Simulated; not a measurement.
# A free layer of GaAs

The task here is to estimate one member of a computed series from the others.

Method: DFT PBE+D3(BJ), scalar-relativistic, plane waves, PAW.

1 further run of the same task is left out (set aside as unsound or not needed).

**The starting structure**

Symmetry: P3m1, No. 156, trigonal system. The conventional cell has a = 4.024 Å, b = 4.024 Å, c = 28.000 Å, α = 90.00°, β = 90.00°, γ = 120.00°. Ga (site symmetry 3m) has 3 As at 2.40 Å as nearest neighbours. Around As (site symmetry 3m) lie 3 Ga at 2.40 Å.

Coordinates:

```
Ga As
1.0
     4.02370    0.00000    0.00000
    -2.01185    3.48463    0.00000
     0.00000    0.00000   28.00000
Ga As
1 1
Direct
  0.33333 0.66667 0.51049
  0.66667 0.33333 0.48951
```

This is the layer as relaxed in an earlier run (-8639.3157 eV a cell), gap on the mesh 1.23 eV, ionisation potential 4.79 eV (top face), 5.57 eV (bottom face), electron affinity 3.56 eV (top face), 4.34 eV (bottom face).

Set-up of the first run:

The sheet is isolated along c: the input cuts the Coulomb interaction between periodic copies.

input.yaml reads:

```yaml
crystal:
  lattice:
    - [4.0237047014, 0.0, 0.0]
    - [-2.0118523507, 3.4846304888, 0.0]
    - [0.0, 0.0, 28.0]
  atoms:
    - { symbol: Ga, position: [0.3333333333, 0.6666666667, 0.5104910083] }
    - { symbol: As, position: [0.6666666667, 0.3333333333, 0.4895089917] }
  periodic: [true, true, false]
basis:
  ecutwfc: 420
kpoints:
  mp_grid: { grid: [9, 9, 1] }
  band_path:
    path:
      - [0, 0, 0]
      - [0.5, 0, 0]
      - [0.333333333333, 0.333333333333, 0]
      - [0, 0, 0]
    npoints: 16
hamiltonian:
  xc: pbe
  dispersion: d3bj
scf:
  occupations: { method: gaussian, width: 0.02 }
output:
  forces: true
  stress: true
  eigenvalues: true
  populations: true
  dos: { projected: true, de: 0.02, nscf_kmesh: { grid: [18, 18, 1] } }
  bader: true
```

Among the steps run: Electronic structure of the layer; Biaxial strain: +2 %; -2 % Biaxial strain; +4 % Biaxial strain; -4 % Biaxial strain; +7 % Biaxial strain.

One of the session's tables, all rows but one given; the rest of the session is left out.

It belongs to the step «The sheet under biaxial strain». 

| strain (%) | energy (meV/cell) | thickness (Å) |
| --- | --- | --- |
| -4 | 102.0 | 0.696 |
| -2 | ? | ? |
| 0 | 0.0 | 0.587 |
| +2 | 22.8 | 0.550 |
| +4 | 86.7 | 0.525 |
| +7 | 240.8 | 0.466 |

Estimate the missing values for strain (%) = -2.

Worked estimate for «energy (meV/cell)». A straight line through the neighbours (-4, 102.0) and (0, 0.0) gives 102.0 + (0.0 − 102.0) × (-2 + 4) / (0 + 4) = 51.0; a parabola fitted to 3 rows on both sides gives 26.4.

The run gave: energy (meV/cell): 24.6; thickness (Å): 0.638. In «energy (meV/cell)» the line misses by +26.4 and the parabola by +1.8.

To keep in mind: Warnings in the runs' records: stress scf threshold loose.

Cost: 8 of the runs behind this (inputs of 2 atoms) took 20 to 72 s of wall time each (median 24 s), on one thread of AMD EPYC 7R43 (Zen 3), where recorded. For example: PBE+D3(BJ) relaxation (5 runs), 20 to 24 s each; PBE+D3(BJ) single point, 39 s; PBE+D3(BJ) cell relaxation, 72 s. Launch command of the longest: `dft run input.yaml --threads 1 --pin off --max-ram 2560MiB --backend cpu --events-out ev --progress --plain --runs-dir out`. The times give a sense of scale, and aren't a controlled comparison. Some hosts were shared, and the program was a development build.
